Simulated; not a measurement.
## Run, CdPSe3

The input, for the program (plane waves, PAW):

```yaml
crystal:
  lattice:
    - [3.266516, 5.657769, 0.0]
    - [-3.266516, 5.657769, 0.0]
    - [-3.266516, 1.885919, 6.81924]
  atoms:
    - { symbol: Cd, position: [0.3291, 0.3418, 0.9873] }
    - { symbol: Cd, position: [0.67128, 0.65744, 0.01394] }
    - { symbol: P, position: [0.0567, 0.8866, 0.17] }
    - { symbol: P, position: [0.9424, 0.1152, 0.8271] }
    - { symbol: Se, position: [0.7651, 0.1362, 0.2603] }
    - { symbol: Se, position: [0.0987, 0.5048, 0.2603] }
    - { symbol: Se, position: [0.3965, 0.8384, 0.2603] }
    - { symbol: Se, position: [0.2303, 0.8648, 0.7413] }
    - { symbol: Se, position: [0.9049, 0.489, 0.7413] }
    - { symbol: Se, position: [0.6061, 0.1636, 0.7413] }
  symmetry: { tolerance: 0.0003 }
kpoints:
  mp_grid: { grid: [5, 5, 5], shift: [0, 0, 0] }
  band_path:
    path:
      - [0.0, 0.0, 0.0]
      - [0.0, 0.0, 0.5]
      - [0.28234339, -0.28234339, 0.21765661]
      - [0.28234343, -0.43531336, -0.21765666]
      - [0.49999997, -1.2e-07, -2.5e-07]
      - [0.0, 0.0, 0.0]
      - [0.35882839, -0.35882839, -0.35882839]
      - [0.28234341, -0.35882838, -3.0e-08]
      - [1.2e-07, -0.49999997, 1.6e-07]
      - [0.0, 0.0, 0.0]
    npoints: 6
magnetization:
  spin_polarized: false
scf:
  occupations: { method: methfessel_paxton, width: 0.0223 }
  lower_state_search: "off"
  max_iter: 200
hamiltonian:
  pseudopotentials: { kind: paw }
  xc: r2scan
basis:
  ecutwfc: 500
  fft_grid_basis: typed
output:
  forces: true
  stress: true
  eigenvalues: true
  bader: true
  populations: true
  elf: true
  write_potential: true
  volumetric_format: npy
  dos:
    e_range: [-12, 8]
    de: 0.05
    projected: { site_lists: { Cd: [Cd], P: [P], Se: [Se] } }
checkpoint:
  read: saved_state
```

The run starts from an earlier solution of this cell. 

Output (shortened):

```
Warning: the atoms were moved onto the symmetric positions of the space group found under crystal.symmetry.tolerance 3.0e-4 (fractional; no operation is sought that the atoms, as they stand in a round, miss by more than twice it, and no atom is moved by as much as it), and the run uses the moved positions.
Pseudopotentials: kind: paw
Pseudopotential: Cd, paw, valence charge 20, recommended cutoff 500 eV (meta_gga), Cd.paw
Pseudopotential: P, paw, valence charge 5, recommended cutoff 500 eV (meta_gga), P.paw
Pseudopotential: Se, paw, valence charge 16, recommended cutoff 500 eV (meta_gga), Se.paw
Functional definition: r2SCAN
  exchange = r2scan_x(k0 = k0, k1 = k1, a1 = a1)
  correlation = r2scan_c
Crystal: 10 atoms, lattice volume = 252.055 Å³
Basis set: ecut = 500 eV, 6373 PW (Γ), exchange–correlation on 192×192×240 points (64 copies of the dense FFT grid, shifted against one another)
Bands: 88, of which v1, the nominal top of the filled ones, is band 73 counted from 1 (72 counted from 0)
Symmetry: 3 space group operations
Space group: R3 (ITA 146), of the structure as read, at distance tolerance 1.9e-3 Å
k-points: 23 of 125 (time reversal used)
Initial density: read from a saved state, or passed on in memory by an earlier SCF of this step, an earlier step, the calling program or the single point that the run made first
Functional: x = r2scan, c = r2scan; τ floored in thin density (d = 2e-4 eV/Å³)
Free energy (F): -50927.4727 eV
Harris-Foulkes:  -50927.4727 eV  (|F-HF|=4.45e-9)
Internal energy: -50927.4727 eV  (E = F + TS)
E sigma→0 (E₀):  -50927.4727 eV
Fermi energy:    7.8555 eV
--- Per-component energies (eV) ---
  E_band       = -3496.7156
  E_kinetic    = 1870.4134
  E_local      = -23904.3764  (includes V_loc(G=0)·N_el)
  E_nonlocal   = -3435.7088
  E_hartree    = 11530.0945
  E_xc         = -1045.4720
  E_vxc        = -1259.9892  (∫ρ·V_xc dr)
  E_paw        = -20915.2730  (= ΣΔE_a)
  E_vpaw       = 100.6079  (= ΣTr[D̂ρ^β])
  E_aug_tail   = -0.0012  (compensation charges beyond the density's cutoff)
  E_vtau       = 72.1433  (kinetic-family band-sum trace: ∫τ·v_τ [+ j·A + Jᵃ·Aᵃ] dr)
  E_ewald      = -15015.2493
  E_core_change = -11.8998  (= ΣΔE_core)
  E_smearing   =  0.0000  (= −TS)
--- Forces (eV/Å), atoms counted from 1 ---
  atom   1  Cd     0.0000     0.0000     0.0250
  atom   2  Cd     0.0000     0.0000     0.0194
  atom   3  P      0.0000     0.0000    -1.0393
  atom   4  P      0.0000     0.0000     1.5361
  atom   5  Se    -0.6615     0.0105     0.1333
  atom   6  Se     0.3216    -0.5782     0.1333
  atom   7  Se     0.3399     0.5676     0.1333
  atom   8  Se     1.2065     0.0530    -0.3137
  atom   9  Se    -0.6492     1.0184    -0.3137
  atom  10  Se    -0.5573    -1.0714    -0.3137
--- Stress (GPa, compression-positive) ---
        3.3182       0.0000       0.0000
        0.0000       3.3182       0.0000
        0.0000       0.0000       0.3041
  P = ⅓ Tr σ = 2.3135 GPa (23.135 kbar)
--- Löwdin populations: 10 sites ---
  site symbol       q [e]
     0     Cd     18.7478
     1     Cd     18.7515
     2      P      4.3739
     3      P      4.3380
     4     Se     16.4737
     5     Se     16.4737
     6     Se     16.4737
     7     Se     16.4713
     8     Se     16.4713
     9     Se     16.4713
  spilling = 0.0065 (of n_electrons = 146.0000)
```

Absolute energies hang on the potentials; compare differences alone.

Origin: a known structure type with other elements, at an estimated volume, so it need not be a known compound. Caveats: atoms or cell far from equilibrium.

Cost: the run behind this (10 atoms in its input) needed 6.6 min on one thread (processor not recorded). The program was a development build.
